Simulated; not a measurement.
# NdCd3 (AuCu3-type structure)

Computed with an electronic-structure code (plane waves, PAW, 420 eV cutoff): PBE, scalar-relativistic, collinear spin, 8×8×8 k-mesh, Gaussian smearing of 0.05 eV; PAW files: the program's generated set soft_2.

```
CELL_PARAMETERS angstrom
4.74664 0.00000 0.00000
0.00000 4.74664 0.00000
0.00000 0.00000 4.74664
ATOMIC_POSITIONS crystal
Nd 0.00000 0.00000 0.00000
Cd 0.00000 0.50000 0.50000
Cd 0.50000 0.50000 0.00000
Cd 0.50000 0.00000 0.50000
```

This is a trial structure made by placing the elements on a prototype's sites, so it needn't be the stable form.

Magnetic state: ferromagnetic, site spin moments Nd 3.58; Cd 0.07 μB.

Path: Γ–X–M–Γ–R–X | R–M, with Γ = (0.000, 0.000, 0.000), X = (0.000, 0.500, 0.000), M = (0.500, 0.500, 0.000), R = (0.500, 0.500, 0.500) in reciprocal vectors of the calculation's cell.

Problem. Is it a metal or an insulator, and if it has a gap, where are the band edges on this path?

Solution. A metal: bands cross the Fermi level.

Levels between -4 and 4 eV from the Fermi level at the path's named points:
```tsv
point	spin	below E_F (eV)	above E_F (eV)
Γ	up	-1.10 -1.10 -0.51 -0.51 -0.45 -0.22	0.06 0.06 0.55 0.86 0.98 0.98 2.70 2.72 2.72
Γ	down	-0.73 -0.73	0.47 0.47 0.49 2.01 2.10 2.10 2.37 2.52 2.52 2.60 3.41 3.42 3.42
X	up	-0.66 -0.46 -0.39 -0.20 -0.19 -0.18 -0.01	0.47 0.54 0.69 1.35 2.55 2.69 3.49 3.52
X	down		0.20 0.20 0.38 0.72 1.86 1.92 2.00 2.20 2.44 2.62 3.12 3.23 3.40
M	up	-3.00 -3.00 -2.27 -0.43 -0.41 -0.35	0.00 0.51 0.54 0.57 0.57 0.65 2.92 2.93 3.14
M	down	-2.77 -2.77 -1.81	1.07 1.08 1.88 1.90 1.94 2.25 2.51 2.61 2.73 3.17 3.69 3.87
R	up	-2.73 -2.72 -2.72 -1.65 -0.57 -0.56 -0.56 -0.39 -0.39 -0.35	0.09 0.57 0.57 0.81 3.39 3.39 3.75
R	down	-2.52 -2.52 -2.52 -1.59 -0.10 -0.09 -0.09	1.96 1.96 2.10 2.29 2.63 2.63 2.69
```

It ran for 100 s on 2 threads of Arm Neoverse V2, with other jobs on the host, peak memory 2.1 GiB.

Without a U the open 4f shell is pinned at the Fermi level, an artefact: in the real crystal it splits into occupied and empty levels away from it, and its large orbital moment is missing here. These numbers lack spin–orbit coupling. The run wasn't fully tested for a lower electronic state. Site moments are of spin, integrated over atomic spheres. The run holds 0.6 f electrons more on Nd than the trivalent ion has, so it is between trivalent and divalent here. In such compounds it is trivalent as a rule, so this state is likely an artefact, and the extra f charge swells the ion. Only parallel moments were tried, so the real magnetic order may be another.

The state of the open shells isn't shown to be the lowest, and forces and pressures are less sure for it.
